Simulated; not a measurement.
# Structure search for SmIn2As3

Theory: DFT PBE, scalar-relativistic, plane waves, PAW, and for the lanthanide a 4f-in-core norm-conserving potential. Settings: cutoff 690 eV, Γ-centred meshes spaced at most about 0.3 Å⁻¹, and about 0.25 Å⁻¹ or finer for metals (2π included), Gaussian smearing. No spin polarisation.

Energies over the elements count from the elements' standard structures at the same level, with no fitted energy shifts.

These are static total energies at zero pressure. The comparison covers the computed candidates alone. The reference form of As is held partly by dispersion forces, which this level lacks.

Invented guesses were relaxed alike, and ends that match in structure were merged. ΔE counts from the first row. Coordination counts As atoms around In and Sm (those within 1.25 times the shortest such distance or 1.15 times the sum of covalent radii, 1.27 where that leaves under three; the shortest distance is added where it exceeds 1.18 times the sum of covalent radii). The ends were matched against large subsets of the Crystallography Open Database and the Materials Project, so a missing match doesn't prove that a structure is unreported.

```
#           reached from  type and space group  atoms  Å³/atom                       coordination  ΔE (meV/atom)  gap on mesh (eV)  in databases
1   CaSm2S3 type (P-3m1)       P-3m1 (No. 164)      6     24.7                         Sm 6, In 6              0              0.00      no match
2            random cell      P6/mmm (No. 191)      6     27.9              Sm 6, In 6 from 3.2 Å            304              0.00      no match
3  YSi2Ru3 type (P6/mmm)      P6/mmm (No. 191)      6     25.1  Sm 12 from 3.9 Å, In 6 from 3.1 Å            501              0.00      no match
4            random cell      I4/mmm (No. 139)      6     33.7              Sm 2, In 2 from 3.2 Å            876              0.00      no match
```

The lowest: Space group P-3m1 (No. 164), trigonal, a = 4.151 Å, c = 9.940 Å. Sm has 6 As at 2.96 Å; around In lie 6 As at 2.87–2.91 Å; around As on a site of symmetry 3m lie 3 In at 2.87 Å and 3 Sm at 2.96 Å; As on a site of symmetry -3m is surrounded by 6 In at 2.91 Å. Its energy over the elements is −0.46 eV/atom. A negative formation energy is needed for stability but isn't enough: competing phases decide. An observed structure of this formula, if there is one, may be missing.

```
Sm In As
1.0
     4.15078    0.00000    0.00000
    -2.07539    3.59468    0.00000
     0.00000    0.00000    9.94031
Sm In As
1 2 3
Cartesian
  0.0000 0.0000 0.0000
  0.0000 2.3965 6.6189
  2.0754 1.1982 3.3214
  0.0000 2.3965 1.7370
  2.0754 1.1982 8.2033
  0.0000 0.0000 4.9702
```

The second: Space group P6/mmm (No. 191), hexagonal, a = 5.933 Å, c = 5.489 Å. Around Sm lie 6 As at 2.97 Å; In has 6 As at 3.24 Å and 3 In at 3.43 Å; As has 4 As at 2.97 Å, 2 Sm at 2.97 Å and 4 In at 3.24 Å. Counting As atoms around In and Sm, the first has Sm 6, In 6 and the second has Sm 6, In 6 from 3.2 Å. Cells relaxed within their symmetry can be saddle points.

```
CELL_PARAMETERS angstrom
5.93327 0.00000 0.00000
-2.96663 5.13836 0.00000
0.00000 0.00000 5.48931
ATOMIC_POSITIONS crystal
Sm 0.00000 0.00000 0.00000
In 0.33333 0.66667 0.50000
In 0.66667 0.33333 0.50000
As 0.50000 0.00000 0.00000
As 0.00000 0.50000 0.00000
As 0.50000 0.50000 0.00000
```

Some types were kept out of the candidates beforehand, so the set may lack a known form.

The lanthanide is trivalent by construction, without f bands, f moments or other valences. The reference runs of the other elements, and any phases without the lanthanide, used 420 eV, which shifts energies against them by under 10 meV/atom. The lanthanide's reference is the lowest of its hcp, dhcp and fcc cells.
